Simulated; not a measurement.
Input and command of a plane-wave DFT calculation:

```yaml
crystal:
  lattice:
    - [1.5436455422, 0.8912241693, 3.173979329]
    - [-1.5436455422, 0.8912241693, 3.173979329]
    - [0.0, -1.7824483386, 3.173979329]
  atoms:
    - { symbol: Li, position: [0.0394016878, 0.0394016878, 0.0394016878] }
    - { symbol: H, position: [0.7406276474, 0.7406276474, 0.7406276474] }
    - { symbol: H, position: [0.209488543, 0.209488543, 0.209488543] }
    - { symbol: "N", position: [0.8490821217, 0.8490821217, 0.8490821217] }
basis:
  ecutwfc: 420
kpoints:
  mp_grid: { grid: [12, 12, 12] }
hamiltonian:
  xc: pbe
scf:
  occupations: { method: gaussian, width: 0.02 }
output:
  forces: true
  stress: true
  eigenvalues: true
relax:
  adjacent_minimum: "off"
  f_tol: 0.01
  max_steps: 80
  cell: { stress_tol: 0.05 }
```

```bash
dft run input.yaml --threads 1 --pin off --max-ram 2560MiB --backend cpu --events-out ev --progress --plain --runs-dir out
```

Processor: Arm Neoverse V1, 1 thread, on a host shared with other jobs.

Question: Estimate time, memory and problem size.

Answer: About 30 s on 1 thread of Arm Neoverse V1, with other jobs on the host, peak memory 0.36 GiB. It solves 9 bands at 189 k points (the mesh reduced by symmetry) with about 491 plane waves (on the last cell), in 32 SCF iterations over 5 ionic steps.
